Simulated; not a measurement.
An input for RbCr$_{5}$S$_{8}$

System: RbCr$_{5}$S$_{8}$, a distorted, unrelaxed cell; the cell holds 14 atoms.

Level of theory: DFT, PBE, PAW, plane waves, scalar-relativistic in a development build ahead of 0.2.0.

```yaml
crystal:
  lattice:
    - [0.034446, 3.526558, -0.082976]
    - [8.848507, -1.674294, -0.005695]
    - [2.233359, 0.223144, -8.399785]
  atoms:
    - { symbol: S, position: [0.230055, 0.480964, 0.844377] }
    - { symbol: S, position: [0.774107, 0.523992, 0.161747] }
    - { symbol: Rb, position: [0.490878, 0.011514, 0.500792] }
    - { symbol: S, position: [0.176471, 0.341578, 0.520142] }
    - { symbol: S, position: [0.812632, 0.660117, 0.494532] }
    - { symbol: S, position: [0.078061, 0.175985, 0.180372] }
    - { symbol: S, position: [0.923651, 0.824715, 0.831816] }
    - { symbol: S, position: [0.564224, 0.150174, 0.835538] }
    - { symbol: S, position: [0.430225, 0.845756, 0.151641] }
    - { symbol: Cr, position: [0.288845, 0.57896, 0.331702] }
    - { symbol: Cr, position: [0.676989, 0.417013, 0.663467] }
    - { symbol: Cr, position: [0.325236, 0.69933, 0.975539] }
    - { symbol: Cr, position: [0.645721, 0.309658, 0.019636] }
    - { symbol: Cr, position: [0.009094, 0.006211, 0.006853] }
hamiltonian:
  xc: pbe
  pseudopotentials: { kind: paw }
basis:
  ecutwfc: 420
kpoints:
  mp_grid: { grid: [5, 2, 2] }
scf:
  occupations: { method: fixed }
  lower_state_search: "off"
  max_iter: 60
output:
  forces: true
  stress: true
```

Spin is off, though the compound may be magnetic.

The run was started with:
```sh
dft run input.yaml --threads 2 --pin off --max-ram 5120MiB --backend cpu --events-out ev --progress --plain --runs-dir out
```

Machine: 2 threads of Arm Neoverse V1, with other jobs on the host.

Question: Does the program run this input?

Answer: No, it refuses it: inconsistent input (scf.occupations.method, magnetization): a σ = 0 step fill (method: fixed, or a smearing width below the step floor) cannot realise an odd electron count (127) without a locked total moment — the per-k integer fill puts the same N_el/2 bands in each spin channel; set magnetization.spin_polarized: true with magnetization.spin_locking.lock_magnetization: hard and an odd magnetization.initial_magnetization (the unpaired electron then fills one channel), or use a smearing method with a finite width, such as fermi_dirac

Question: What has to change?

Answer: The setting at fault is “fixed occupations”: with Fermi–Dirac smearing of 0.1 eV and the automatic number of bands the same cell converges in 8 iterations, with no gap on the k-mesh. Changes that cure it: Fermi–Dirac smearing of 0.1 eV (8 iterations).
